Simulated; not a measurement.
## Relaxing RuC3

All numbers below come from DFT PBE, scalar-relativistic, plane waves, PAW. Cutoff 420 eV, Γ-centred k mesh, Gaussian smearing, no spin polarisation in the final step.

The start puts RuC3 on the BiF3 (D0_3) structure type (Fm-3m, No. 225), with Ru in place of Bi, C in place of F, at a guessed volume.

```yaml
crystal:
  lattice:
    - [0.00000, 2.73145, 2.73145]
    - [2.73145, 0.00000, 2.73145]
    - [2.73145, 2.73145, 0.00000]
  atoms:
    - { symbol: Ru, position: [0.00000, 0.00000, 0.00000] }
    - { symbol: C, position: [0.50000, 0.50000, 0.50000] }
    - { symbol: C, position: [0.25000, 0.25000, 0.25000] }
    - { symbol: C, position: [0.75000, 0.75000, 0.75000] }
```

Cell and atoms relax at zero pressure; the relaxation can't lower the symmetry of the start. After a coarse first stage the cell is made exact in the group found at 0.06 Å.

Formation energies are uncorrected and refer to the elements' standard structures at the same level.

Task: Describe the relaxed structure.

Result: It keeps Fm-3m (No. 225). The result has the BiF3 (D0_3) structure. Conventional cell: a = 5.150 Å. Ru is coordinated by 8 C at 2.23 Å and 6 C at 2.58 Å; C on Wyckoff site b (1 atom of the primitive cell) has 8 C at 2.23 Å and 6 Ru at 2.58 Å; C on Wyckoff site c (2 atoms of the primitive cell) has 4 C at 2.23 Å, 4 Ru at 2.23 Å and 6 C at 2.58 Å.

Space group Fm-3m (No. 225). a = 5.150 Å, b = 5.150 Å, c = 5.150 Å, α = 90.00°, β = 90.00°, γ = 90.00°
```tsv
atom	site	symmetry	x	y	z
Ru	4a	m-3m	0.0000	0.0000	0.0000
C	4b	m-3m	0.5000	0.0000	0.0000
C	8c	-43m	0.2500	0.7500	0.7500
```

Task: What are its volume, energy, density and gap?

Result: The volume per atom is 8.54 Å³, the density is 6.67 g/cm³ and the energy over the elements is 2.89 eV/atom. The gap on the 16×16×16 mesh is 0 eV (a metal).

The final run used a 16×16×16 mesh on its 4-atom cell and 0.10 eV smearing. The k mesh leaves about 4 meV/atom of noise in metals. A structure relaxed within its symmetry needn't be a true minimum. The steps took roughly 13 core-seconds in all.

Cost: 3 runs of about 0.22 core-minutes in all, on Intel Xeon 6975P-C (Granite Rapids) (shared hosts).